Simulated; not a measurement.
Theory: DFT PBE, scalar-relativistic, plane waves, PAW. Settings: cutoff 420 eV, Γ-centred meshes spaced at most about 0.3 Å⁻¹, and about 0.25 Å⁻¹ or finer for metals (2π included), Gaussian smearing. No spin polarisation.

These are static total energies at zero pressure.

**Question.** Which of these relaxed structures of Al₄Te is the lowest in energy?
A.

```xyz
10
Lattice="0.0000 4.9604 4.9604 4.9604 0.0000 4.9604 4.9604 4.9604 0.0000" Properties=species:S:1:pos:R:3 pbc="T T T"
Al    4.0196    4.0196    4.0196
Al    5.9012    5.9012    4.0196
Al    5.9012    4.0196    5.9012
Al    6.4997    6.4997    8.3813
Al    8.3813    8.3813    8.3813
Al    4.0196    5.9012    5.9012
Al    6.4997    8.3813    6.4997
Al    8.3813    6.4997    6.4997
Te    0.0000    0.0000    0.0000
Te    2.4802    2.4802    2.4802
```

B.

```xyz
5
Lattice="3.4347 0.0000 0.0000 0.0000 3.4347 0.0000 0.0000 0.0000 9.1816" Properties=species:S:1:pos:R:3 pbc="T T T"
Al    0.0000    0.0000    3.2740
Al    0.0000    0.0000    5.9077
Al    1.7174    1.7174    1.8348
Al    1.7174    1.7174    7.3468
Te    0.0000    0.0000    0.0000
```

**Answer.** B. The other, A, lies 106 meV/atom higher. Forms: B P4/mmm; A Fd-3m. Counting Al atoms around Te (those within 1.25 times the shortest such distance or 1.15 times the sum of covalent radii): B has Te 10; A has Te 4. Both come from invented guesses. The lowest form computed isn't among them: it has space group I4/mmm (No. 139), 20.8 Å³/atom and lies 100 meV/atom below the best shown. Even the lowest of the cells shown lies +0.26 eV/atom against the elements.

Spin–orbit coupling, which can matter for Te, is left out. Cells relaxed within their symmetry can be saddle points. Some structure types and database cells were kept out of the candidates from the start, so a known form may be missing.
